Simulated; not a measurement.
The elements of this relaxed trial crystal are hidden behind letters.

```
lattice vectors (Å)
   3.1309    0.0000    0.0000
   0.0000    3.1309    0.0000
   0.0000    0.0000   12.5100
fractional positions
X 0.5000 0.5000 0.6695
X 0.5000 0.5000 0.3305
X 0.0000 0.0000 0.5000
Z 0.5000 0.5000 0.0000
Z 0.0000 0.0000 0.1651
Z 0.0000 0.0000 0.8349
Q 0.0000 0.0000 0.6784
Q 0.0000 0.0000 0.3216
```

These are results of DFT PBE, scalar-relativistic, plane waves, PAW, not measurements. Plane waves to 420 eV, a 10×10×4 mesh through Γ for the 8-atom cell and 0.10 eV Gaussian smearing; no spin polarisation.

| Property | Result |
| --- | --- |
| Space group | P4/mmm (No. 123) |
| Conventional cell | a = 3.131 Å, c = 12.510 Å |
| Volume per atom | 15.33 Å³ |
| Density | 4.32 g/cm³ |
| Formation energy | −0.13 eV/atom |
| Gap on the 10×10×4 mesh of the 8-atom cell | 0 eV (a metal) |

Energies are uncorrected and count from the elements' standard states at the same level.

Q: X is an s-block element of period 3, Z is a p-block element of period 4 and Q is a p-block element of period 2. Which elements are they?

A: X = Mg, Z = Ge, Q = N, so the formula is Mg3Ge3N2. Density times volume gives a mean mass of 4.32 × 15.33/1.6605 = 39.9 u per atom, and this set has 39.9 u. Mg on a site of symmetry 4mm is surrounded by 4 N at 2.22 Å and 4 Ge at 3.03 Å; Ge on a site of symmetry 4/mmm has 12 Ge at 3.03–3.13 Å; N has 1 Ge at 1.96 Å and 5 Mg at 2.22–2.23 Å; 2 more sites not described. Other sets within the hints have nearly the same mass, so mass alone doesn't settle it; this one was computed.

Symmetry constrained the relaxation, so the result can be a saddle point. Another cell of the same search, in R-3m, lies 69 meV/atom lower, so this cell isn't the stable form at this level.

Run times: 3 of the runs behind this (PBE cell relaxation; inputs of 8 atoms) took 2.9 to 10 min of wall time each, on one thread of Intel Xeon at 2.5 GHz (Skylake/Cascade Lake). Launch command: `dft run input.yaml --threads 1 --pin off --max-ram 2560MiB --backend cpu --events-out ev --progress --plain --runs-dir out`. The hosts were shared with other jobs. The program was a development build.
